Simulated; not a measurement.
Theory: DFT PBE, scalar-relativistic, plane waves, PAW. All cells share a 420 eV cutoff and Γ-centred k meshes spaced at most about 0.3 Å⁻¹ (about 0.25 or finer for metals, 2π included). No spin polarisation.

Each guess is relaxed in cell and atoms at zero pressure, on a coarse mesh first where it starts far from rest and then on a converged one. The steps can't lower the symmetry of the start, but it can rise. Energies are static (0 K, no zero-point motion).

Two unrelaxed guesses for CaSi₂N₂:

A.

```
CELL_PARAMETERS angstrom
-2.01730 2.50146 3.62556
2.01730 -2.50146 3.62556
2.01730 2.50146 -3.62556
ATOMIC_POSITIONS crystal
Ca 0.00000 0.00000 0.00000
Si 0.74185 0.50000 0.24185
Si 0.25815 0.50000 0.75815
N 0.69840 0.19840 0.50000
N 0.30160 0.80160 0.50000
```

B.

```
CELL_PARAMETERS angstrom
-2.66341 2.66341 2.63603
2.66341 -2.66341 2.63603
2.66341 2.66341 -2.63603
ATOMIC_POSITIONS crystal
Ca 0.50000 0.50000 0.00000
Si 0.50000 0.00000 0.50000
Si 0.00000 0.50000 0.50000
N 0.75000 0.25000 0.50000
N 0.25000 0.75000 0.50000
```

Question: Do they relax into the same structure? If not, which is lower?

Answer: No. A ends lower, by 0.46 eV/atom. A: Immm at 14.6 Å³/atom → Immm at 17.5 Å³/atom; B: I4/mmm at 15.0 Å³/atom → I4/mmm at 23.1 Å³/atom. The shortest distance is 1.75 Å (Si–N) in the end of A and 1.71 Å (Si–N) in the end of B. The end of A holds Si–Si chains (shortest 2.11 Å); in the end of B the shortest Si–Si distance is 3.42 Å. End of A. Conventional cell: a = 4.381 Å, b = 5.890 Å, c = 6.769 Å. Ca is surrounded by 4 N at 2.72 Å and 4 Si at 3.13 Å; around Si lie 2 N at 1.75 Å, 1 Si at 2.11 Å, 1 Si at 2.27 Å and 2 Ca at 3.13 Å; N has 2 Si at 1.75 Å, 1 N at 2.67 Å and 2 Ca at 2.72 Å. End of B. Conventional cell: a = 5.810 Å, c = 6.838 Å. Around Ca lie 4 Si at 2.90 Å and 8 N at 3.37 Å; around Si lie 2 N at 1.71 Å and 2 Ca at 2.90 Å; around N lie 2 Si at 1.71 Å and 4 Ca at 3.37 Å.

Ends held by symmetry can be saddle points. Neither end is the lowest form computed: that has space group Cmmm (No. 65) and lies 236 meV/atom below the better end. A magnetic state wasn't ruled out in cells without spin, among them Immm, I4/mmm. Some types were kept out of the candidates beforehand, so the set may lack a known form.
